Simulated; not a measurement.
4 guesses for Ho3N and where they end

Theory: DFT PBE, scalar-relativistic, plane waves, PAW, and for the lanthanide a 4f-in-core norm-conserving potential. All cells share a 690 eV cutoff and Γ-centred k meshes spaced about 0.3 Å⁻¹ or finer (0.25 for metals, 2π included). No spin polarisation in the final relaxations.

Each guess was relaxed in cell and atoms at zero pressure, within the symmetry of its start. Temperature and zero-point effects are left out. Coordination counts Ho atoms around N (those within 1.25 times the shortest such distance or 1.15 times the sum of covalent radii; a plus sign parts nearer from farther groups).

```json
{"guess": "1", "made from": "Ba3N type", "start group": "P6_3/mcm", "V start (Å³/atom)": "28.1", "end group": "P6_3/mcm", "V end (Å³/atom)": "24.1", "coordination at the end": "N 6", "gap on mesh (eV)": "0", "E over the lowest end (meV/atom)": "29"}
{"guess": "2", "made from": "random cell", "start group": "P-62m", "V start (Å³/atom)": "20.3", "end group": "?", "V end (Å³/atom)": "?", "coordination at the end": "?", "gap on mesh (eV)": "?", "E over the lowest end (meV/atom)": "?"}
{"guess": "3", "made from": "random cell", "start group": "C2/m", "V start (Å³/atom)": "21.0", "end group": "I4/mmm", "V end (Å³/atom)": "22.2", "coordination at the end": "N 6", "gap on mesh (eV)": "0", "E over the lowest end (meV/atom)": "0"}
{"guess": "4", "made from": "random cell", "start group": "P3m1", "V start (Å³/atom)": "21.6", "end group": "P3m1", "V end (Å³/atom)": "25.8", "coordination at the end": "N 4", "gap on mesh (eV)": "0", "E over the lowest end (meV/atom)": "72"}
```

Guess 2 as it starts:

```cif
data_structure
_symmetry_space_group_name_H-M 'P 1'
_symmetry_Int_Tables_number 1
_cell_length_a 5.1195
_cell_length_b 5.1195
_cell_length_c 7.1618
_cell_angle_alpha 90.000
_cell_angle_beta 90.000
_cell_angle_gamma 120.000
_cell_volume 162.56
loop_
_atom_site_label
_atom_site_type_symbol
_atom_site_fract_x
_atom_site_fract_y
_atom_site_fract_z
_atom_site_occupancy
Ho1 Ho 0.33333 0.66667 0.50000 1
Ho2 Ho 0.66667 0.33333 0.50000 1
Ho3 Ho 0.67663 0.00000 0.00000 1
Ho4 Ho 0.00000 0.67663 0.00000 1
Ho5 Ho 0.32337 0.32337 0.00000 1
Ho6 Ho 0.00000 0.00000 0.50000 1
N1 N 0.33333 0.66667 0.00000 1
N2 N 0.66667 0.33333 0.00000 1
```

**Question.** Fill in the missing row: what does this guess relax into, and where does it rank?

**Answer.** It ends in space group P-62m (No. 189), with a = 6.664 Å, c = 5.194 Å, 25.0 Å³/atom and no gap. It lies 145 meV/atom over the lowest end, above guess 4 and so the highest of the set. Counting Ho atoms around N, this end has N 3+2 and the lowest (guess 3) has N 6.

```
Ho N
1.0
     6.66442    0.00000    0.00000
    -3.33221    5.77156    0.00000
     0.00000    0.00000    5.19371
Ho N
6 2
Direct
  0.33333 0.66667 0.50000
  0.66667 0.33333 0.50000
  0.66353 0.00000 0.00000
  0.00000 0.66353 0.00000
  0.33647 0.33647 0.00000
  0.00000 0.00000 0.50000
  0.33333 0.66667 0.00000
  0.66667 0.33333 0.00000
```

Energies over the elements count from the elements' standard structures at the same level (N₂ as a molecule), with no fitted energy shifts.

**Question.** Is the lowest end bound against the elements?

**Answer.** Yes: its formation energy is −0.75 eV/atom. It lies below the elements, which doesn't yet make it stable against other compounds or structures.

With atoms moved at random, I4/mmm came back. Without a clear test, and held by symmetry: P6_3/mcm, P3m1 and P-62m. A lower structure may well exist outside this small set. Some types were kept out of the candidates beforehand, so the set may lack a known form.

The lanthanide is trivalent by construction, without f bands, f moments or other valences. The reference runs of the other elements, and any phases without the lanthanide, used 420 eV, which shifts energies against them by under 10 meV/atom. The lanthanide's reference is the lowest of its hcp, dhcp and fcc cells.

Time and hardware: 8 of the runs behind this (PBE cell relaxation; inputs of 4 to 8 atoms) took 51 s to 5.1 min of wall time each (median 2.6 min), on one thread of Intel Xeon at 2.7 GHz. Launch command: `dft run input.yaml --threads 1 --pin off --max-ram 2816MiB --backend cpu --events-out ev --progress --plain --runs-dir out`. The hosts were shared with other jobs. The program was a development build.
